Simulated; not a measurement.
**AlGaCo₂N: input and output**

The input, for the program (plane waves, PAW):

```yaml
crystal:
  lattice:
    - [0.02667, 2.971293, 3.082624]
    - [3.168094, -0.049519, 3.158813]
    - [3.144162, 3.023551, -0.025588]
  atoms:
    - { symbol: Al, position: [0.487288, 0.50201, 0.535455] }
    - { symbol: Ga, position: [0.030674, 0.009668, 0.962841] }
    - { symbol: Co, position: [0.24813, 0.272691, 0.258287] }
    - { symbol: Co, position: [0.742908, 0.720744, 0.750861] }
    - { symbol: "N", position: [0.471179, 0.532841, 0.137736] }
kpoints:
  mp_grid: { grid: [5, 5, 5], shift: [0.0, 0.0, 0.5] }
magnetization:
  spin_polarized: false
scf:
  occupations: { method: fermi_dirac }
  lower_state_search: "off"
  max_iter: 200
hamiltonian:
  pseudopotentials: { kind: paw }
  xc: rpbe
basis:
  ecutwfc: 420
  fft_grid_basis: typed
output:
  forces: true
  stress: true
  eigenvalues: true
  bader: true
  populations: true
  elf: true
  write_potential: true
  volumetric_format: npy
  dos:
    e_range: [-12, 8]
    de: 0.05
    projected: { site_lists: { Al: [Al], Co: [Co], Ga: [Ga], "N": ["N"] } }
checkpoint:
  read: saved_state
```

The saved state is an earlier solution for the same cell, perhaps on another mesh. 

Excerpt of what it printed:

```
Free energy (F): -14974.3805 eV
Harris-Foulkes:  -14974.3805 eV  (|F-HF|=7.26e-9)
Internal energy: -14974.2576 eV  (E = F + TS)
E sigma→0 (E₀):  -14974.3190 eV
Entropy (-TS):   -0.1229 eV (-24.577 meV/atom)
Fermi energy:    13.7408 eV
--- Per-component energies (eV) ---
  E_band       = -609.2495
  E_kinetic    = 1190.6724
  E_local      = -9343.3600  (includes V_loc(G=0)·N_el)
  E_nonlocal   = 1401.9155
  E_hartree    = 4073.2897
  E_xc         = -488.7472
  E_vxc        = -575.1085  (∫ρ·V_xc dr)
  E_paw        = -5644.9821  (= ΣΔE_a)
  E_vpaw       = -1429.9432  (= ΣTr[D̂ρ^β])
  E_aug_tail   = 0.0002  (compensation charges beyond the density's cutoff)
  E_ewald      = -6162.7937
  E_core_change = -0.2523  (= ΣΔE_core)
  E_smearing   = -0.1229  (= −TS)
--- Stress (GPa, compression-positive) ---
       17.8643       7.9116      -2.8041
        7.9116      14.7570       0.0753
       -2.8041       0.0753      34.5855
  P = ⅓ Tr σ = 22.4023 GPa (224.023 kbar)
--- Löwdin populations: 5 sites ---
  site symbol       q [e]
     0     Al      2.8147
     1     Ga     13.3637
     2     Co     16.4298
     3     Co     16.4399
     4      N      5.6079
  spilling = 0.0063 (of n_electrons = 55.0000)
--- Bader charges: 5 sites ---
  site symbol  charge [e]  shift [e]
     0     Al      1.7383     0.0023
     1     Ga      0.3737     0.0009
     2     Co     -0.2240     0.0046
     3     Co     -0.3917     0.0045
     4      N     -1.4964     0.0077
```

Origin: a cell with a point defect, so it need not be a known compound. Caveats: no spin polarisation, so a magnetic state may lie lower; the k mesh is coarse if the cell is a metal; atoms or cell far from equilibrium; forces of this functional can be a tenth off on these datasets.

Time and hardware: the run behind this (5 atoms in its input) took 75 s on 2 threads (processor not recorded). The program was a development build.
